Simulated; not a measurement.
Theory: DFT PBE, scalar-relativistic, plane waves, PAW. All cells share a 420 eV cutoff and Γ-centred k meshes spaced at most about 0.3 Å⁻¹ (2π included). No spin polarisation in the final relaxations.

Temperature and zero-point effects are left out.

Compare these two cells of ScAlN2, each relaxed at this level.

A.

```xyz
4
Lattice="3.2777 0.0000 0.0000 0.0000 3.2777 0.0000 0.0000 0.0000 4.6798" Properties=species:S:1:pos:R:3 pbc="T T T"
Sc    1.6388    1.6388    2.3399
Al    0.0000    0.0000    0.0000
N     0.0000    1.6388    1.0506
N     1.6388    0.0000    3.6291
```

B.

```xyz
4
Lattice="3.0595 0.0000 0.0000 0.0000 3.0595 0.0000 0.0000 0.0000 4.3461" Properties=species:S:1:pos:R:3 pbc="T T T"
Sc    0.0000    0.0000    0.0000
Al    1.5297    1.5297    2.1731
N     0.0000    0.0000    2.1731
N     1.5297    1.5297    0.0000
```

Problem. Which form is favoured at zero pressure, and by what margin per atom?

Solution. A is lower, by 6 meV/atom. A has Sc and Al ordered on zinc blende sites, space group P-4m2 (No. 115), 12.6 Å³/atom and a gap of 2.18 eV on its mesh; B has Sc and Al ordered on rock salt sites, space group P4/mmm (No. 123), 10.2 Å³/atom and a gap of 0.75 eV. Counting N atoms around Al and Sc (those within 1.25 times the shortest such distance or 1.15 times the sum of covalent radii), A has Sc 4, Al 4 and B has Sc 6, Al 6. The lower one is the more open, so pressure narrows the difference. Both come from invented guesses. A third cell relaxed alike, in R-3m, lies 94 meV/atom below the lower of the two.

Kohn–Sham gaps at this level usually fall short of measured ones. Cells relaxed within their symmetry can be saddle points.

Time and hardware: 3 of the runs behind this (PBE cell relaxation; inputs of 4 atoms) took 7.6 to 17 s of wall time each, on one thread of Intel Xeon 6975P-C (Granite Rapids). Launch command: `dft run input.yaml --threads 1 --pin off --max-ram 2560MiB --backend cpu --events-out ev --progress --plain --runs-dir out`. The hosts were shared, and the program was a development build.
